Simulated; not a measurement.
## SiTe₂, a strained cell with displaced atoms

```
Si Te
1.0
     4.27797    0.01414   -0.10817
    -2.12674    3.75643    0.08742
    -0.16959    0.06035    6.68799
Si Te
1 2
Cartesian
  4.2693 0.0178 -0.1071
  -0.0049 2.4368 1.7771
  1.9659 1.3041 4.9172
```

Method: revPBE, no spin polarisation; PAW, plane waves to 420 eV, 5×5×3 (shifted by 0.5, 0.5, 0 steps) mesh, fermi-dirac occupations (width 0.1 eV), atoms fixed.

Q: What is the formation energy?

A: 0.37 eV an atom against the elements' usual phases (free molecules for gases, crystals otherwise, with no correction for O₂ or N₂), so at this geometry it isn't bound against them. Relaxing would lower it.

Q: What happens at the Fermi level?

A: It is a metal, with about 2.6 states/eV a cell as the mean within 0.25 eV of the Fermi level, mostly Te p (88 %).

Q: What does the stress say?

A: The pressure is -7.4 GPa (compression positive), so with the atoms held at these fractions the cell would first shrink; the forces are large, so a full relaxation may end otherwise. The principal stresses -8.0, -7.6, -6.6 GPa differ, so its shape would change too.

Q: Which atom feels the largest force, and which way?

A: The largest is on Te2: 0.93 eV/Å, components (0.02, 0.02, -0.93). It makes 55° with the line to a nearest neighbour, Si1 at 3.01 Å.

Q: Give the Bader charges.

A: Bader charges in e: Si +0.39, Te -0.19. In the mean Si gives up most and Te takes most.

Origin: a strained cell with displaced atoms, so it need not be a known compound. Caveats: the k mesh is coarse if the cell is a metal; forces of this functional can be a tenth off on these datasets.

The run behind this (3 atoms in its input) took 23 s on 2 threads (processor not recorded). The program was a development build.
